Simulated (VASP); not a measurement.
Wanted: the native input for a VASP 6.6.1 run.

```yaml
Task: relaxation of the atoms
Functional: LDA
Potentials_or_basis: VASP PAW LDA potentials, release 64 (Cr_pv, Te)
Cutoff: 520 eV
k_mesh: 12 × 12 × 8
Occupations: fermi-dirac, width 0.05 eV
Spin: collinear spin, ferromagnetic start
Starting_moments: "[3.0, 0.0, 0.0] μB"
Further_INCAR_settings: ALGO = Normal; EDIFF = 1e-06; IBRION = 2; EDIFFG = -0.01; NSW = 60
```

The structure of CrTe2 lies in POSCAR:

```
CrTe2
1.0
    3.9000000000      0.0000000000      0.0000000000
   -1.9500000000      3.3774990748      0.0000000000
    0.0000000000      0.0000000000      6.1300000000
Cr Te
1 2
Direct
    0.0000000000      0.0000000000      0.0000000000
    0.3333333333      0.6666666667      0.2530000000
    0.6666666667      0.3333333333      0.7470000000
```

The cell was built by a generator and isn't the measured one.

The input as run:

INCAR

```
SYSTEM = CrTe2
PREC = Accurate
ENCUT = 520
EDIFF = 1E-6
ISMEAR = -1
SIGMA = 0.05
LREAL = .False.
LASPH = .True.
NELM = 120
ALGO = Normal
ISIF = 2
LWAVE = .False.
LCHARG = .False.
ISPIN = 2
MAGMOM = 3 0 0
LORBIT = 11
LMAXMIX = 4
IBRION = 2
NSW = 60
EDIFFG = -0.01
```

KPOINTS

```
regular mesh
0
Gamma
  12 12 8
  0 0 0
```

Potentials or basis: VASP PAW LDA potentials, release 64 (Cr_pv, Te).

The run is started by

```bash
$ cat potpaw_LDA.64/Cr_pv/POTCAR potpaw_LDA.64/Te/POTCAR > POTCAR
$ mpirun -np 1 vasp_std > vasp.out
```

Results of the run:

```json
{
 "Energy gained by relaxing": "20.7 meV/atom",
 "Ionic steps": "4",
 "Pressure after relaxing": "-4.7 GPa",
 "Band gap on the k mesh": "none (metal or under the smearing width)",
 "Net moment": "2.45 μB per cell",
 "Site moments": "Cr +2.63; Te -0.13 μB",
 "Valence electrons inside the program's atomic spheres": "Cr 10.71; Te 3.39"
}
```

Caveat: a cell with one magnetic atom can't hold antiferromagnetic order, which such compounds often take.

Run time: 19 min on 1 thread of Intel(R) Xeon(R) Platinum 8375C CPU @ 2.90GHz (Ice Lake), on a shared host, peak memory 0.41 GiB.
